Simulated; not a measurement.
An input:

```yaml
crystal:
  lattice:
    - [5.0583124938, 0.0, 0.0]
    - [-2.5291562469, 4.38062712, 0.0]
    - [0.0, 0.0, 2.9606806984]
  atoms:
    - { symbol: Li, position: [1.0, 0.0, 1.0] }
    - { symbol: Li, position: [0.3333333333, 0.6666666667, 0.5] }
    - { symbol: Li, position: [0.6666666667, 0.3333333333, 0.5] }
hamiltonian:
  xc: pbe
  pseudopotentials:
    kind: paw
    paw:
      Li: "pseudopotentials/Li.paw"
basis:
  ecutwfc: 420
  fft_grid_basis: typed
kpoints:
  mp_grid: { grid: [8, 8, 12], shift: [0, 0, 0] }
magnetization:
  spin_polarized: false
scf:
  occupations: { method: fermi_dirac, width: 0.1 }
  lower_state_search: "off"
output:
  stress: true
```

and its output:

```
Engine: dft, x86_64-unknown-linux-gnu
Pseudopotentials: kind: paw
Pseudopotential: Li, paw, valence charge 3, recommended cutoff 420 eV (normal) 
Functional definition: PBE
  parameter kappa = 0.804
  parameter beta = 0.06672455060314922
  exchange = pbe_x(kappa = kappa, mu = beta*pi^2/3)
  correlation = pbe_c(beta = beta)
Crystal: 3 atoms, lattice volume = 65.604 Å³
Basis set: ecut = 420 eV, 1263 PW (Γ)
Bands: 9, of which v1, the nominal top of the filled ones, is band 5 counted from 1 (4 counted from 0)
Symmetry: 24 space group operations
Space group: P6/mmm (ITA 191), of the structure as read, at distance tolerance 4.0e-5 Å
k-points: 70 of 768
Non-local potential: Li, projectors of the file, l = 0: 3, l = 1: 2, l = 2: 1
PAW form: soft (Blöchl's): semilocal exchange-correlation on the pseudo side does not see the compensation charge
PAW one-centre angular grid: Li, 110 points (default); XC on 64 Gauss nodes
Initial density: superposition of atomic densities (neutral atoms: chi_scale 0, normalization atom), corrected by the library's trained network
Initial wavefunctions: pseudopotential atomic-orbital guess
Functional: x = pbe(κ = 0.804, μ = 0.2195149727645171), c = pbe(β = 0.06672455060314922)
SCF iter   1: F=—  HF=-614.033704 eV  |F-HF|=—  |Δ(HF+E_count)|=         —  Δρ=7.97e-4  dr2=1.10e-3  ethr=1.77e-3  ⟨swp⟩=4.1  Hψ=3761  notcnv=0
SCF iter   2: F=—  HF=-614.033470 eV  |F-HF|=—  |Δ(HF+E_count)|=   2.34e-4  Δρ=5.54e-4  dr2=5.53e-4  ethr=1.23e-5  ⟨swp⟩=1.0  Hψ=1190  notcnv=0
SCF iter   3: F=—  HF=-614.033381 eV  |F-HF|=—  |Δ(HF+E_count)|=   8.87e-5  Δρ=8.34e-5  dr2=1.28e-5  ethr=6.15e-6  ⟨swp⟩=1.1  Hψ=642  notcnv=0
SCF iter   4: F=—  HF=-614.033380 eV  |F-HF|=—  |Δ(HF+E_count)|=   1.65e-6  Δρ=5.69e-6  dr2=1.08e-8  ethr=1.42e-7  ⟨swp⟩=1.7  Hψ=697  notcnv=0
iter 5 did not close the SCF: its close was put off for the readings that it lacked (scf_convergence_deferred on its scf_iter line)
SCF iter   5: F=-614.033380 eV  HF=-614.033380 eV  |F-HF|=5.84e-11  |Δ(HF+E_count)|=   1.69e-8  Δρ=4.22e-7  dr2=2.44e-10  ethr=1.20e-10  ⟨swp⟩=2.3  Hψ=887  notcnv=0
SCF iter   6: F=-614.033380 eV  HF=-614.033380 eV  |F-HF|=9.09e-13  |Δ(HF+E_count)|=  2.84e-12  Δρ=5.44e-8  dr2=2.70e-12  ethr=2.71e-12  ⟨swp⟩=1.0  Hψ=1676  notcnv=0
SCF 1 converged in 6 iterations: F = -614.033380 eV  dr2 = 2.70e-12
SCF converged after 6 iterations
Free energy (F): -614.033380 eV
Harris-Foulkes:  -614.033380 eV  (|F-HF|=9.09e-13)
Internal energy: -613.983819 eV  (E = F + TS)
E sigma→0 (E₀):  -614.008599 eV
Entropy (-TS):   -0.049560 eV (-16.520 meV/atom)
Fermi energy:    0.783684 eV
--- Per-component energies (eV) ---
  E_band       = -276.871848
  E_kinetic    = 62.880738
  E_local      = -403.831955  (includes V_loc(G=0)·N_el)
  E_nonlocal   = -99.830097
  E_hartree    = 120.116487
  E_xc         = -29.846229
  E_vxc        = -38.407597  (∫ρ·V_xc dr)
  E_paw        = -63.006630  (= ΣΔE_a)
  E_vpaw       = -37.915954  (= ΣTr[D̂ρ^β])
  E_aug_tail   = 0.000046  (compensation charges beyond the density's cutoff)
  E_ewald      = -200.466179
  E_smearing   = -0.049560  (= −TS)
  E_closure    = 0.000000  (closes the sum)
  Σ components = -614.033380   (vs F -614.033380, Δ=0.00e0)
--- Stress (GPa, compression-positive) ---
       -0.975890       0.000000       0.000000
        0.000000      -0.975890       0.000000
        0.000000       0.000000      -0.748939
  P = ⅓ Tr σ = -0.9002 GPa (-9.002 kbar)
```

Launched by

```sh
dft run input.yaml --threads 1 --pin off --max-ram 3584MiB --backend cpu --events-out ev --progress --plain --runs-dir out
```

On 1 thread of Intel(R) Xeon(R) Platinum 8259CL CPU @ 2.50GHz (Skylake/Cascade Lake) (shared host) this took about 4.6 s of wall time and 3.6 s of CPU time.
